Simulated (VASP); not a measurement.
# Te2Pt (P-3m1) in VASP: settings compared, part 2 of 2

VASP 6.6.1.

## 4. Single point, r2SCAN

This run uses another cell than the first one, of 25.89 Å³/atom, 0.988 times its volume.

INCAR reads:

```
PREC = Accurate ; ENCUT = 520
EDIFF = 1E-6 ; ISMEAR = 0
SIGMA = 0.1 ; LREAL = F
LASPH = T ; NELM = 150
ALGO = Normal ; ISIF = 2
LWAVE = F ; LCHARG = F
METAGGA = R2SCAN ; LMIXTAU = T
NBANDS = 18 ; KPAR = 8
```

KPOINTS reads:

```
Automatic mesh
0
Gamma
  10 10 6
```

POSCAR reads:

```
Te2Pt                                   
1.0
    4.0871949234      0.0000000000      0.0000000000
   -2.0435974617      3.5396146306     -0.0000000000
   -0.0000000000     -0.0000000000      5.3678166118
  Te              Pt            
     2     1
Direct
     0.6666666699999979    0.3333333300000021    0.7464567890725606
     0.3333333300000021    0.6666666699999979    0.2535432109274394
     0.0000000000000000    0.0000000000000000    0.0000000000000000
```

Potentials or basis: VASP PAW PBE potentials, release 64 (Te, Pt).

Command:

```sh
cat potpaw_PBE.64/Te/POTCAR potpaw_PBE.64/Pt/POTCAR > POTCAR
mpirun -np 8 vasp_std > vasp.out
```

OUTCAR:

```text
PREC = Accurate
   ENCUT = 520
   EDIFF = 1E-6
   ISMEAR = 0
   LREAL = F
   LASPH = T
   NELM = 150
   ISIF = 2
   METAGGA = R2SCAN

 ion  position               nearest neighbor table
   1  0.667  0.333  0.746-   3 2.72   3 2.72   3 2.72   2 3.55   2 3.55   2 3.55   2 3.60   2 3.60
                             2 3.60
   2  0.333  0.667  0.254-   3 2.72   3 2.72   3 2.72   1 3.55   1 3.55   1 3.55   1 3.60   1 3.60
                             1 3.60
   3  0.000  0.000  0.000-   1 2.72   2 2.72   2 2.72   1 2.72   1 2.72   2 2.72

  LATTYP: Found a hexagonal cell.
 ALAT       =     4.0871949234
 C/A-ratio  =     1.3133253276

  Lattice vectors:

 A1 = (   4.0871949234,   0.0000000000,   0.0000000000)
 A2 = (  -2.0435974617,   3.5396146306,   0.0000000000)
 A3 = (   0.0000000000,   0.0000000000,   5.3678166118)

Analysis of symmetry for initial positions (statically):
=====================================================================
 Subroutine PRICEL returns:
 Original cell was already a primitive cell.

 Routine SETGRP: Setting up the symmetry group for a
 hexagonal supercell.

 Subroutine GETGRP returns: Found 12 space group operations
 (whereof 12 operations were pure point group operations)
 out of a pool of 24 trial point group operations.

The static configuration has the point symmetry D_3d.

Analysis of symmetry for dynamics (positions and initial velocities):
=====================================================================
 Subroutine PRICEL returns:
 Original cell was already a primitive cell.

 Routine SETGRP: Setting up the symmetry group for a
 hexagonal supercell.

 Subroutine GETGRP returns: Found 12 space group operations
 (whereof 12 operations were pure point group operations)
 out of a pool of 24 trial point group operations.

The dynamic configuration has the point symmetry D_3d.

 Subroutine INISYM returns: Found 12 space group operations
 (whereof 12 operations are pure point group operations),
[... 112 lines left out ...]
   EFERMI =   0.00;   METHOD = LEGACY
   ISMEAR =     0;   SIGMA  =   0.10  broadening in eV -4-tet -1-fermi 0-gaus
   EFERMI_NEDOS =   21; number of points for ismear=-14 and -15
   IALGO  =     38    algorithm
   IMIX   =      4    mixing-type and parameters
     AMIX     =   0.40;   BMIX     =  1.00
     AMIX_MAG =   1.60;   BMIX_MAG =  1.00
  volume/ion in A,a.u.               =      25.89       174.68
  Fermi-wavevector in a.u.,A,eV,Ry     =   1.075200  2.031834 15.729093  1.156056
  Thomas-Fermi vector in A             =   2.211050
   LORBIT       =      0    0 simple, 1 ext, 2 COOP (PROOUT), +10 PAW based schemes
   METAGGA = R2SCAN    functional components
   LHFCALC =     F    Hartree Fock is set to
   AEXX    =    0.0000 exact exchange contribution
   IVDW    =     0    specifies the selected vdW correction
   LEPSILON=     F    determine dielectric tensor
   LRPA    =     F    only Hartree local field effects (RPA)
 non-spin polarized calculation
 Gauss-broadening in eV      SIGMA  =   0.10
  energy-cutoff  :      520.00
  volume of cell :       77.66
 maximum number of plane-waves:      2112
   NGX = 15   NGY = 15   NGZ = 19

 number of electron      21.9999999 magnetization

 Free energy of the ion-electron system (eV)
  ---------------------------------------------------
  ext. energy  EPLUGINS =         0.00000000
  ---------------------------------------------------
  free energy    TOTEN  =      -103.64229546 eV

  energy without entropy =     -103.63666489  energy(sigma->0) =     -103.63948017

 E-fermi :   7.8074     XC(G=0): -10.8249

 val. band max:        7.7983031089   @ k =   0.3000   0.3000   0.0000
 cond. band min:       7.8093786476   @ k =  -0.2000   0.5000   0.1667
 fundamental gap:      0.0110755387
 Fermi energy:         7.8073713046

 k-point     1 :       0.0000    0.0000    0.0000
  band No.  band energies     occupation
      1      -6.4247      2.00000
      2      -3.2111      2.00000
      3       1.0953      2.00000
      4       2.0094      2.00000
      5       2.0094      2.00000
      6       3.9469      2.00000
[... 481 lines left out ...]
      5       2.7134      2.00000
      6       3.7769      2.00000
[... 10 lines left out ...]
     17      15.2883      0.00000
     18      17.8170      0.00000

 [... further k-points ...]
[... 5 lines left out ...]
  --------------------------------------------------------------------------------------
  -------------------------------------------------------------------------------------
  Total       -0.9428754     -0.9428754     -0.3180835      0.0000000      0.0000000      0.0000000
  in kB      -19.4529693    -19.4529693     -6.5625521      0.0000000      0.0000000      0.0000000
  external PRESSURE =     -15.1561636 kB  Pullay stress =       0.0000000 kB

 VOLUME and BASIS-vectors are now :
 -----------------------------------------------------------------------------
  energy-cutoff  :      520.00
  volume of cell :       77.66
      direct lattice vectors                 reciprocal lattice vectors
     4.087194923  0.000000000  0.000000000     0.244666579  0.141258315  0.000000000
    -2.043597462  3.539614631  0.000000000     0.000000000  0.282516631  0.000000000
     0.000000000  0.000000000  5.367816612     0.000000000  0.000000000  0.186295485

 POSITION                                       TOTAL-FORCE (eV/Angst)
 -----------------------------------------------------------------------------------
      2.04360      1.17987      4.00684        -0.000000     -0.000000      0.161909
     -0.00000      2.35974      1.36097         0.000000      0.000000     -0.161909
      0.00000      0.00000      0.00000        -0.000000      0.000000      0.000000
 -----------------------------------------------------------------------------------
    total drift:                                0.000000      0.000000     -0.000000

  FREE ENERGIE OF THE ION-ELECTRON SYSTEM (eV)
  ---------------------------------------------------
  free  energy   TOTEN  =      -103.6422954555 eV

  energy  without entropy=     -103.6366648894  energy(sigma->0) =     -103.63948017
```

OSZICAR:

```text
N       E                     dE             d eps       ncg     rms          rms(c)
DAV:   1     0.115822453441E+02    0.11582E+02   -0.94232E+03  2592   0.106E+03
DAV:   2    -0.104189720046E+03   -0.11577E+03   -0.11212E+03  3220   0.198E+02
DAV:   3    -0.108938519244E+03   -0.47488E+01   -0.47008E+01  3170   0.400E+01
DAV:   4    -0.108994956112E+03   -0.56437E-01   -0.56405E-01  3150   0.472E+00
DAV:   5    -0.108996115994E+03   -0.11599E-02   -0.11599E-02  3100   0.646E-01    0.117E+01
DAV:   6    -0.104645087625E+03    0.43510E+01   -0.38292E+00  2754   0.173E+01    0.856E+00
DAV:   7    -0.103521665582E+03    0.11234E+01   -0.73830E-01  2616   0.822E+00    0.424E+00
DAV:   8    -0.103521838424E+03   -0.17284E-03   -0.23385E-01  2744   0.288E+00    0.945E-01
DAV:   9    -0.103636070237E+03   -0.11423E+00   -0.80306E-02  2698   0.221E+00    0.513E-01
DAV:  10    -0.103639239845E+03   -0.31696E-02   -0.62281E-03  2950   0.612E-01    0.173E-01
DAV:  11    -0.103640053845E+03   -0.81400E-03   -0.58091E-03  2714   0.527E-01    0.156E-01
DAV:  12    -0.103641852865E+03   -0.17990E-02   -0.20538E-03  2650   0.368E-01    0.401E-02
DAV:  13    -0.103642238728E+03   -0.38586E-03   -0.23456E-04  2744   0.150E-01    0.228E-02
DAV:  14    -0.103642270858E+03   -0.32130E-04   -0.48626E-05  2764   0.534E-02    0.137E-02
DAV:  15    -0.103642270357E+03    0.50099E-06   -0.45537E-05  2640   0.697E-02    0.527E-03
DAV:  16    -0.103642296097E+03   -0.25740E-04   -0.13024E-05  2666   0.330E-02    0.469E-03
DAV:  17    -0.103642295455E+03    0.64166E-06   -0.32375E-07  1474   0.424E-03
   1 F= -.10364230E+03 E0= -.10363948E+03  d E =-.563057E-02
```

It took 2 min on 8 MPI ranks of Intel Xeon Platinum 8375C at 2.90GHz (Ice Lake), shared host; peak memory 0.27 GiB.

Results:

* Free energy: -103.6423 eV
* Pressure: -1.5 GPa
* Largest force: 0.162 eV/Å
* Band gap on the k mesh: none (metal or under the smearing width)

Forces on the atoms (eV/Å):
```
Te   0.000  0.000  0.162
Te   0.000  0.000 -0.162
Pt   0.000  0.000  0.000
```

Caveat: the PAW data sets were made with another functional, which shifts forces and pressure a little. Spin-orbit coupling is left out, which matters for the levels of Pt, Te.

## 5. Relaxation of cell and atoms, PBE

This run uses another cell than the first one, of 29.20 Å³/atom, 1.115 times its volume.

INCAR reads:

```
PREC = Accurate ; ENCUT = 520
EDIFF = 1E-6 ; ISMEAR = 0
SIGMA = 0.1 ; LREAL = F
LASPH = T ; NELM = 120
ALGO = Normal ; ISIF = 3
LWAVE = F ; LCHARG = F
GGA = PE ; IBRION = 2
NSW = 90 ; EDIFFG = -0.01
KPAR = 8
```

KPOINTS reads:

```
Automatic mesh
0
Gamma
  10 10 10
```

POSCAR reads:

```
Te2Pt
1.0
    2.0168816900      1.1644471800      6.2160000100
   -2.0168816900      1.1644471800      6.2160000100
    0.0000000000     -2.3288943700      6.2160000100
Te Pt
2 1
Direct
    0.2589017600      0.2589017600      0.2589017600
    0.7410982400      0.7410982400      0.7410982400
    0.0000000000      0.0000000000      0.0000000000
```

Command:

```sh
cat potpaw_PBE.64/Te/POTCAR potpaw_PBE.64/Pt/POTCAR > POTCAR
mpirun -np 8 vasp_std > vasp.out
```

Run time: 15 min. Hardware: 8 MPI ranks of Intel Xeon Platinum 8375C at 2.90GHz (Ice Lake), shared host; peak memory 0.5 GiB.

The run converged. Its results:

| Quantity | Value |
| --- | --- |
| Free energy | -13.5115 eV |
| Relaxed volume | 28.81 Å³/atom |
| Relaxed cell | a = 6.582 Å, b = 6.582 Å, c = 6.582 Å, α = 35.61°, β = 35.61°, γ = 35.61° |
| Space group after relaxing (to 0.05 Å) | R-3m (No. 166) |
| Energy gained by relaxing | 0.2 meV/atom |
| Ionic steps | 19 |
| Pressure after relaxing | 0.0 GPa |
| Band gap on the k mesh | none (metal or under the smearing width) |

The path:
```tsv
step	energy change (eV)	largest force (eV/Å)	pressure (GPa)	volume (Å³)
1	0.0000	0.0060	-0.20	87.59
2	0.0000	0.0603	0.24	87.13
3	-0.0002	0.0349	0.04	87.35
4	-0.0002	0.0323	0.02	87.37
5	-0.0003	0.0197	-0.01	87.34
6	-0.0003	0.0049	-0.03	87.30
7	-0.0003	0.0078	0.00	87.22
8	-0.0004	0.0167	0.09	86.97
9	-0.0004	0.0160	0.08	86.96
10	-0.0004	0.0143	0.09	86.93
11	-0.0005	0.0105	0.07	86.87
12	-0.0005	0.0028	0.04	86.75
13	-0.0006	0.0120	-0.04	86.51
14	-0.0003	0.0416	-0.13	86.02
15	-0.0006	0.0160	-0.02	86.44
16	-0.0006	0.0134	-0.02	86.48
17	-0.0006	0.0126	-0.01	86.49
18	-0.0006	0.0099	-0.01	86.47
19	-0.0006	0.0012	0.01	86.42
```

Final structure:
```xyz
3
Lattice="2.0126 1.1620 6.1584 -2.0126 1.1620 6.1584 0.0000 -2.3240 6.1584" Properties=species:S:1:pos:R:3 pbc="T T T"
Te    0.0000    0.0000    4.7656
Te    0.0000    0.0000   13.7096
Pt    0.0000    0.0000    0.0000
```

Levels at points of the mesh, in eV from the Fermi level:
```csv
k point,band 8,band 9,band 10,band 11,band 12,band 13,band 14,band 15
"(0.00, 0.00, 0.00)",-2.51,-0.33,-0.33,0.35,1.77,1.77,3.66,3.95
"(0.50, 0.00, 0.00)",-3.22,-2.90,-2.44,-2.35,0.69,1.28,3.50,4.33
"(0.50, 0.50, 0.00)",-3.26,-2.97,-2.60,-1.62,1.94,1.96,2.06,4.42
"(0.50, 0.50, 0.50)",-2.04,-1.89,-0.56,-0.56,1.99,1.99,3.99,5.29
```

The run has no spin-orbit coupling, so splittings on Pt, Te are missing.

## 6. Relaxation of cell and atoms, PBE

This run uses another cell than the first one, of 28.81 Å³/atom, 1.100 times its volume.

INCAR reads:

```
PREC = Accurate ; ENCUT = 520
EDIFF = 1E-7 ; ISMEAR = 0
SIGMA = 0.1 ; LREAL = F
LASPH = T ; NELM = 120
ALGO = Normal ; ISIF = 3
LWAVE = F ; LCHARG = F
GGA = PE ; IBRION = 2
NSW = 60 ; EDIFFG = -0.005
POTIM = 0.3 ; KPAR = 8
```

KPOINTS is that of step 5.

POSCAR reads:

```
Te2Pt                                   
1.0
    2.0126424464      1.1619996516      6.1584181643
   -2.0126424464      1.1619996516      6.1584181643
    0.0000000000     -2.3239993132      6.1584181643
  Te              Pt            
     2     1
Direct
     0.2579454682567254    0.2579454682567254    0.2579454682567211
     0.7420545317432746    0.7420545317432746    0.7420545317432791
     0.0000000000000000    0.0000000000000000    0.0000000000000000
```

Potentials or basis: VASP PAW PBE potentials, release 64 (Te, Pt).

Command:

```sh
cat potpaw_PBE.64/Te/POTCAR potpaw_PBE.64/Pt/POTCAR > POTCAR
mpirun -np 8 vasp_std > vasp.out
```

OUTCAR:

```text
PREC = Accurate
   ENCUT = 520
   EDIFF = 1E-7
   ISMEAR = 0
   LREAL = F
   LASPH = T
   NELM = 120
   ISIF = 3
   GGA = PE
   IBRION = 2
   NSW = 60
   EDIFFG = -0.005
   POTIM = 0.3

 ion  position               nearest neighbor table
   1  0.258  0.258  0.258-   3 2.71   3 2.71   3 2.71   2 3.63   2 3.63   2 3.63
   2  0.742  0.742  0.742-   3 2.71   3 2.71   3 2.71   1 3.63   1 3.63   1 3.63
   3  0.000  0.000  0.000-   2 2.71   1 2.71   2 2.71   2 2.71   1 2.71   1 2.71

  LATTYP: Found a trigonal (rhomboedric) cell.
 ALAT       =     6.5823314330
 COS(alpha) =     0.8130162967

  Lattice vectors:

 A1 = (   2.0126424464,   1.1619996516,   6.1584181643)
 A2 = (  -2.0126424464,   1.1619996516,   6.1584181643)
 A3 = (   0.0000000000,  -2.3239993132,   6.1584181643)

Analysis of symmetry for initial positions (statically):
=====================================================================
 Subroutine PRICEL returns:
 Original cell was already a primitive cell.

 Routine SETGRP: Setting up the symmetry group for a
 trigonal (rhombohedral) supercell.

 Subroutine GETGRP returns: Found 12 space group operations
[... 181 lines left out ...]
      3       0.6387      2.00000
      4       1.2058      2.00000
      5       1.2058      2.00000
      6       2.9674      2.00000
      7       2.9674      2.00000
      8       4.1063      2.00000
      9       6.2807      2.00000
     10       6.2807      2.00000
     11       6.9647      0.00000
     12       8.3796      0.00000
     13       8.3796      0.00000
     14      10.2696      0.00000
[... 401 lines left out ...]
      2      -4.6623      2.00000
      3       0.7910      2.00000
      4       1.4193      2.00000
      5       1.6428      2.00000
      6       2.3431      2.00000
      7       2.7530      2.00000
      8       3.4302      2.00000
      9       4.0263      2.00000
     10       4.6513      2.00000
     11       5.1395      2.00000
     12       7.7160      0.00000
     13       8.2987      0.00000
     14       9.7995      0.00000
     15      11.9524      0.00000

 [... further k-points ...]
[... 5 lines left out ...]
  --------------------------------------------------------------------------------------
  -------------------------------------------------------------------------------------
  Total        0.0129320      0.0129320      0.0021852      0.0000000     -0.0000000      0.0000000
  in kB        0.2397630      0.2397630      0.0405148      0.0000000     -0.0000000      0.0000000
  external PRESSURE =       0.1733469 kB  Pullay stress =       0.0000000 kB

 VOLUME and BASIS-vectors are now :
 -----------------------------------------------------------------------------
  energy-cutoff  :      520.00
  volume of cell :       86.42
      direct lattice vectors                 reciprocal lattice vectors
     2.012642446  1.161999652  6.158418164     0.248429621  0.143430909  0.054126453
    -2.012642446  1.161999652  6.158418164    -0.248429621  0.143430909  0.054126453
     0.000000000 -2.323999313  6.158418164     0.000000000 -0.286861818  0.054126453

 POSITION                                       TOTAL-FORCE (eV/Angst)
 -----------------------------------------------------------------------------------
      0.00000     -0.00000      4.76561         0.000000     -0.000000      0.001181
      0.00000     -0.00000     13.70965         0.000000      0.000000     -0.001181
      0.00000      0.00000      0.00000        -0.000000     -0.000000     -0.000000
 -----------------------------------------------------------------------------------
    total drift:                                0.000000      0.000000      0.000000

  FREE ENERGIE OF THE ION-ELECTRON SYSTEM (eV)
  ---------------------------------------------------
  free  energy   TOTEN  =       -13.5113104164 eV

  energy  without entropy=      -13.5063942260  energy(sigma->0) =      -13.50885232

 reached required accuracy - stopping structural energy minimisation
```

CONTCAR:

```text
Te2Pt
   1.00000000000000
     2.0126424464000001    1.1619996516000000    6.1584181643000004
    -2.0126424464000001    1.1619996516000000    6.1584181643000004
     0.0000000000000000   -2.3239993131999999    6.1584181643000004
  Te              Pt
     2     1
Direct
     0.2579454682567288    0.2579454682567288    0.2579454682567217
     0.7420545317432712    0.7420545317432712    0.7420545317432783
     0.0000000000000000    0.0000000000000000    0.0000000000000000

  0.00000000E+00  0.00000000E+00  0.00000000E+00
  0.00000000E+00  0.00000000E+00  0.00000000E+00
  0.00000000E+00  0.00000000E+00  0.00000000E+00
```

It took 2 min on 8 MPI ranks of Intel Xeon Platinum 8375C at 2.90GHz (Ice Lake), shared host; peak memory 0.45 GiB.

What came out:

```yaml
Free_energy: -13.5113 eV
Pressure_after_relaxing: 0.0 GPa
Band_gap_on_the_k_mesh: none (metal or under the smearing width)
```

Final structure:
```cif
data_structure
_symmetry_space_group_name_H-M 'P 1'
_symmetry_Int_Tables_number 1
_cell_length_a 6.5823
_cell_length_b 6.5823
_cell_length_c 6.5823
_cell_angle_alpha 35.608
_cell_angle_beta 35.608
_cell_angle_gamma 35.608
_cell_volume 86.42
loop_
_atom_site_label
_atom_site_type_symbol
_atom_site_fract_x
_atom_site_fract_y
_atom_site_fract_z
_atom_site_occupancy
Te1 Te 0.25795 0.25795 0.25795 1
Te2 Te 0.74205 0.74205 0.74205 1
Pt1 Pt 0.00000 0.00000 0.00000 1
```

Levels at points of the mesh, in eV from the Fermi level:
```
           k point  band 8  band 9  band 10  band 11  band 12  band 13  band 14  band 15
(0.00, 0.00, 0.00)   -2.51   -0.33    -0.33     0.35     1.77     1.77     3.66     3.95
(0.50, 0.00, 0.00)   -3.22   -2.90    -2.44    -2.35     0.69     1.28     3.50     4.33
(0.50, 0.50, 0.00)   -3.26   -2.97    -2.60    -1.62     1.94     1.96     2.06     4.42
(0.50, 0.50, 0.50)   -2.04   -1.89    -0.56    -0.56     1.99     1.99     3.99     5.29
```

Caveat: the relaxation stopped at its first step, so nothing moved. The run has no spin-orbit coupling, so splittings on Pt, Te are missing.

## 7. Summary

```tsv
task	level	cell	k mesh	gap on the mesh (eV)	pressure (GPa)
relaxation of cell and atoms	PBE	relaxed	10 × 10 × 6	none	0.0
single point	r2SCAN	P-3m1, 25.89 Å³/atom	10 × 10 × 6	none	-1.5
relaxation of cell and atoms	PBE	relaxed	10 × 10 × 10	none	0.0
```

Alike in all rows: potentials or basis VASP PAW PBE potentials, release 64 (Te, Pt); no spin polarisation; cutoff (eV) 520; smearing gaussian 0.1 eV.

Caveats: the PAW data sets were made with another functional, which shifts forces and pressure a little (some runs); the relaxation stopped at its first step, so nothing moved (some runs).

Absolute energies hang on the potentials; compare differences alone.
